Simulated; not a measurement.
FeB:

```
CELL_PARAMETERS angstrom
2.48447 0.00000 0.00000
0.00000 2.48447 0.00000
0.00000 0.00000 2.48447
ATOMIC_POSITIONS crystal
Fe 0.00000 0.00000 0.00000
B 0.50000 0.50000 0.50000
```

The cell was built by a generator and needn't be a form met in nature.

```yaml
Program: an electronic-structure code
Task: relaxation of cell and atoms
Functional: HSEsol
Potentials_or_basis: built-in PAW
Cutoff: "420 eV (not typed: the program's choice for these potentials)"
k_mesh: 6 × 6 × 6
Occupations: fermi-dirac, width 0.05 eV
Spin: collinear spin, ferromagnetic start
Starting_moments: "[3.0, 0.0] μB"
```

At the start: volume 7.67 Å³/atom.

Question: How do energy, volume and symmetry change on relaxing?

Answer: It ends after 5 steps and the volume is 7.31 Å³/atom (-4.7 %); space group Pm-3m (No. 221, to 0.05 Å); moment 0.75 μB per cell.

Step by step:
```
step  energy change (eV)  largest force (eV/Å)  volume (Å³)
   1              0.0000                0.0000        15.34
   2             -0.0305                0.0000        14.95
   3             -0.0398                0.0000        14.58
   4             -0.0398                0.0000        14.61
   5             -0.0387                0.0000        14.61
```

Final structure:
```
CELL_PARAMETERS angstrom
2.44479 0.00000 0.00000
0.00000 2.44479 0.00000
0.00000 0.00000 2.44479
ATOMIC_POSITIONS crystal
Fe 0.00000 0.00000 0.00000
B 0.50000 0.50000 0.50000
```

Caveat: the k mesh is coarse (spacing up to 0.42 Å⁻¹), so the values aren't converged, least of all with exact exchange; the magnetic or orbital state may not be the lowest; the plane-wave basis is chosen anew once the cell has moved, so the energies of steps on either side of that aren't comparable; a cell with one magnetic atom can't hold antiferromagnetic order, which such compounds often take; the PAW data sets come from PBE, with cores solved anew for the run's functional, which leaves a small shift of forces and pressure.

A run of the HSEsol cell relaxation behind this (2 atoms in its input) needed 2.1 min of wall time on 2 threads of Intel Xeon Platinum 8375C (Ice Lake), with a peak memory of 0.76 GiB. The command was `dft run input.yaml --threads 2 --pin off --max-ram 5632MiB --backend cpu --events-out ev --progress --plain --runs-dir out`. The host was shared with other jobs. The program was a development build.
